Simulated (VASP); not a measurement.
# ZnSe: on-the-fly training of a machine-learned force field

ZnSe, F-43m (no. 216), 16 atoms in the cell. PBE, machine-learned force field (on-the-fly training); PAW potentials Se, Zn (PBE set).

Atoms in the training cell: 16; Temperature the field is meant for (K): 300; Ensemble of the training: NpT, Langevin, temperature ramp.

## Input

INCAR:
```
SYSTEM = ZnSe
PREC = Normal
ENCUT = 360
EDIFF = 1E-6
ISMEAR = 0
SIGMA = 0.05
ALGO = Normal
LREAL = Auto
LASPH = .TRUE.
NELM = 80
NELMIN = 4
LWAVE = .FALSE.
LCHARG = .FALSE.
GGA = PE
KPAR = 4
NCORE = 2
IBRION = 0
NSW = 3000
POTIM = 3
TEBEG = 90
TEEND = 390
ISYM = 0
MDALGO = 3
LANGEVIN_GAMMA = 10 10
ISIF = 3
RANDOM_SEED = 709062 0 0
LANGEVIN_GAMMA_L = 5
PMASS = 100
ML_LMLFF = .TRUE.
ML_MODE = train
NWRITE = 0
ML_MCONF = 600
ML_MB = 1200
```

KPOINTS:
```
k-points
0
Monkhorst-Pack
  2 2 2
```

POSCAR:
```
ZnSe
1.0
    0.0000000000      5.6676000000      5.6676000000
    5.6676000000      0.0000000000      5.6676000000
    5.6676000000      5.6676000000      0.0000000000
Se Zn
8 8
Direct
    0.3750000000      0.3750000000      0.3750000000
    0.3750000000      0.3750000000      0.8750000000
    0.3750000000      0.8750000000      0.3750000000
    0.3750000000      0.8750000000      0.8750000000
    0.8750000000      0.3750000000      0.3750000000
    0.8750000000      0.3750000000      0.8750000000
    0.8750000000      0.8750000000      0.3750000000
    0.8750000000      0.8750000000      0.8750000000
    0.0000000000      0.0000000000      0.0000000000
    0.0000000000      0.0000000000      0.5000000000
    0.0000000000      0.5000000000      0.0000000000
    0.0000000000      0.5000000000      0.5000000000
    0.5000000000      0.0000000000      0.0000000000
    0.5000000000      0.0000000000      0.5000000000
    0.5000000000      0.5000000000      0.0000000000
    0.5000000000      0.5000000000      0.5000000000
```

Commands:
```
cat potpaw_PBE.64/Se/POTCAR potpaw_PBE.64/Zn/POTCAR > POTCAR
mpirun -np 8 vasp_std > vasp.out
cp ML_ABN ../ML_AB.train
cp ML_FFN ../ML_FF.train
```

## Result

- MD steps with a DFT calculation: 142
- MD steps: 3000
- Force error on the training data while learning (meV/Å): 8.9
- Energy error on the training data while learning (meV/atom): 0.193
- Last threshold of the force error (eV/Å): 0.0055

Errors on the training data as learning went on:

| MD step | Energy (meV/atom) | Forces (meV/Å) | Stress (kbar) |
|---|---|---|---|
| 2 | 0.050 | 16.8 | 0.33 |
| 5 | 0.009 | 6.0 | 0.12 |
| 8 | 0.007 | 5.4 | 0.09 |
| 11 | 0.015 | 6.1 | 0.11 |
| 35 | 0.019 | 7.2 | 0.39 |
| 179 | 0.097 | 8.4 | 0.28 |
| 403 | 0.146 | 8.5 | 0.24 |
| 1057 | 0.199 | 8.7 | 0.20 |
| 1404 | 0.191 | 8.6 | 0.18 |
| 1697 | 0.187 | 8.6 | 0.17 |
| 2030 | 0.191 | 8.7 | 0.16 |
| 2157 | 0.194 | 8.8 | 0.17 |
| 2703 | 0.194 | 8.9 | 0.17 |
| 3000 | 0.193 | 8.9 | 0.17 |

DFT calculations in each fifth of the run: 49, 17, 26, 29, 21.

ML_LOGFILE:
```
ML_LOGFILE 0.2.5

* MEMORY INFORMATION ********************

Estimated memory consumption for ML force field generation (MB):

Persistent allocations for force field  :    139.8
|
|-- CMAT for basis  :     25.3
|-- SINV for basis  :      6.3
|-- FMAT for basis  :     84.5
|-- DESC for basis  :      3.0
|-- DESC product matrix  :      3.2

Persistent allocations for ab initio data     :      1.0
|
|-- Ab initio data  :      0.9
|-- Ab initio data (new)  :      0.0

Temporary allocations for sparsification  :     44.0
|
|-- SVD matrices  :     43.9

Other temporary allocations  :     17.8
|
|-- Descriptors  :      3.4
|-- Regression  :     10.7
|-- Prediction  :      3.7

Total memory consumption  :    208.6

********************

* MACHINE LEARNING SETTINGS ********************

General settings
------------------------------------------------------------
Machine learning operation mode in strings (supertag)  :         train (I) ML_MODE
Machine learning operation mode  :             0     ML_ISTART
Machine learning force field type  :        kernel     ML_TYPE
Controls the verbosity of the output at each MD step when machine learning is used  :             1     ML_OUTPUT_MODE
[... 421 lines left out ...]

Program part                                         system clock (sec)       cpu time (sec)
---------------------------------------------------|--------------------|-------------------
Setup (file I/O, parameters,...)                   |              0.273 |              0.273
Descriptor and design matrix                       |              7.471 |              7.470
Sparsification of configurations                   |              0.754 |              0.754
Regression                                         |              1.322 |              1.322
Prediction                                         |             18.345 |             18.342
---------------------------------------------------|--------------------|-------------------
TOTAL                                              |             28.166 |             28.160

********************
```

Limits: These errors are on the data that the field was fitted to, not on fresh structures.

VASP 6.6.1 took 3288 s on 8 cores (AMD EPYC 7R13 (Zen 3)), a shared host.
